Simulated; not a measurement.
Level of theory: DFT PBE, scalar-relativistic, plane waves, PAW. Settings: cutoff 420 eV, Γ-centred meshes spaced at most about 0.3 Å⁻¹, and about 0.25 Å⁻¹ or finer for metals (2π included), Gaussian smearing. No spin polarisation in the final relaxations.

All energies are static (0 K, no zero-point motion).

Two forms of La2OF2 were relaxed alike.

1.

```yaml
crystal:
  lattice:
    - [-2.36575, 2.36575, 3.83582]
    - [2.36575, -2.36575, 3.83582]
    - [2.36575, 2.36575, -3.83582]
  atoms:
    - { symbol: La, position: [0.75000, 0.25000, 0.50000] }
    - { symbol: La, position: [0.25000, 0.75000, 0.50000] }
    - { symbol: O, position: [0.00000, 0.00000, 0.00000] }
    - { symbol: F, position: [0.34641, 0.34641, 0.00000] }
    - { symbol: F, position: [0.65359, 0.65359, 0.00000] }
```

2.

```yaml
crystal:
  lattice:
    - [3.64753, 0.00000, 0.00000]
    - [-1.82377, 3.15886, 0.00000]
    - [0.00000, 0.00000, 17.11981]
  atoms:
    - { symbol: La, position: [0.00000, 0.00000, 0.65895] }
    - { symbol: La, position: [0.00000, 0.00000, 0.34105] }
    - { symbol: La, position: [0.00000, 0.00000, 0.15895] }
    - { symbol: La, position: [0.00000, 0.00000, 0.84105] }
    - { symbol: O, position: [0.66667, 0.33333, 0.75000] }
    - { symbol: O, position: [0.33333, 0.66667, 0.25000] }
    - { symbol: F, position: [0.66667, 0.33333, 0.08146] }
    - { symbol: F, position: [0.33333, 0.66667, 0.91854] }
    - { symbol: F, position: [0.33333, 0.66667, 0.58146] }
    - { symbol: F, position: [0.66667, 0.33333, 0.41854] }
```

Question: Which would you expect to be lower, and how large is the difference?

Answer: Cell 2 is lower, by 0.42 eV/atom. Cell 1 has space group I4/mmm (No. 139), 17.2 Å³/atom and no gap on its mesh; cell 2 has space group P6_3/mmc (No. 194), 19.7 Å³/atom and no gap. Counting F or O atoms around La (for each partner element, those within 1.25 times its shortest distance or 1.15 times the sum of covalent radii, where it is the nearest in units of that sum or under 1.3; a plus sign parts groups by distance over the sum of covalent radii), cell 1 has La 4+4 and cell 2 has La 6. Both come from invented guesses. A third cell relaxed alike, in P-3m1, lies 225 meV/atom below the lower of the two.

Cells relaxed within their symmetry can be saddle points.

Time and hardware: 3 of the runs behind this (PBE cell relaxation; inputs of 5 to 10 atoms) took 3.4 to 19 min of wall time each, on one thread of Intel Xeon at 2.5 GHz (Skylake/Cascade Lake). Launch command: `dft run input.yaml --threads 1 --pin off --max-ram 2560MiB --backend cpu --events-out ev --progress --plain --runs-dir out`. The hosts were shared with other jobs. The program was a development build.
